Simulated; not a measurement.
## What moves the pressure of LaN?

```yaml
crystal:
  lattice:
    - [0.00000, 2.80644, 2.80644]
    - [2.80644, 0.00000, 2.80644]
    - [2.80644, 2.80644, 0.00000]
  atoms:
    - { symbol: La, position: [0.00000, 0.00000, 0.00000] }
    - { symbol: N, position: [0.25000, 0.25000, 0.25000] }
```

Atoms are numbered in the order listed.

The cell was built from the zincblende type and relaxed in the same program, and has space group F-43m; it needn't be a known or the stable phase.

Level of theory: DFT, PBE, all-electron LAPW, scalar-relativistic.

The runs use a Γ-centred 11×11×11 k mesh, Fermi–Dirac smearing of 0.05 eV, basis error target 1 meV/atom, no spin polarisation.

Spin–orbit coupling is off unless a change turns it on.

In this reference run the pressure is 0.0 GPa (positive in compression). Each change below is made alone, on the same k mesh, with fractional coordinates held unless an atom is moved; x, y and z are the Cartesian axes.

Problem. Order the changes by the shift of the pressure, most negative first.
A. no relativity
B. functional lda
C. functional pbesol
D. volume scaled by 1.025
E. volume scaled by 0.975
F. xy engineering shear strain of +3 %

Solution. B (-5.1 GPa), C (-3.1 GPa), D (-2.0 GPa), A (-0.3 GPa), F (+0.1 GPa), E (+2.3 GPa).

Cost: 6 timed runs behind this (inputs of 2 atoms) took 22 to 85 s of wall time each (median 29 s), on one thread (processor not recorded). The program was a development build.
